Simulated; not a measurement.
# Relaxing MoBr2

The calculation used an electronic-structure code, DFT PBE, scalar-relativistic, plane waves, PAW. Cutoff 420 eV, Γ-centred k mesh, Gaussian smearing, collinear spin, first started from parallel moments.

MoBr2 was placed on the cadmium chloride structure type (R-3m, No. 166), with Mo in place of Cd, Br in place of Cl, at a guessed volume.

```xyz
3
Lattice="1.9416 1.1210 5.8642 -1.9416 1.1210 5.8642 0.0000 -2.2420 5.8642" Properties=species:S:1:pos:R:3 pbc="T T T"
Mo    0.0000    0.0000    0.0000
Br    0.0000    0.0000   13.1946
Br    0.0000    0.0000    4.3982
```

Cell and atoms relax at zero pressure; the relaxation can't lower the symmetry of the start.

The zero of energy is the elements' standard structures at the same level; no fitted shifts are applied.

Q: What does it relax into?

A: It keeps R-3m (No. 166). The result has the cadmium chloride structure. Conventional cell: a = 3.728 Å, c = 21.666 Å. Around Mo lie 6 Br at 2.64 Å; Br is coordinated by 3 Mo at 2.64 Å.

```
Mo Br
1.0
     1.86399    1.07617    7.22215
    -1.86399    1.07617    7.22215
     0.00000   -2.15235    7.22215
Mo Br
1 2
Direct
  0.00000 0.00000 0.00000
  0.73736 0.73736 0.73736
  0.26264 0.26264 0.26264
```

Q: What are its volume, energy, gap and moment?

A: The volume per atom is 29.0 Å³. The density is 4.9 g/cm³ and the energy over the elements is -0.04 eV/atom. The gap on the 12×12×12 mesh is 0 eV (a metal), the net moment per atom is 0.67 μB and the largest site moment is 1.53 μB.

The final run used a 12×12×12 mesh on its 3-atom cell and 0.10 eV smearing. The k mesh leaves about 4 meV/atom of noise in metals. Weakly bound directions are ill-defined at this level, which has no dispersion term. A structure relaxed within its symmetry needn't be a true minimum.

Cost: 3 runs of about 8.1 core-minutes in all, on Arm Neoverse V2 (shared hosts).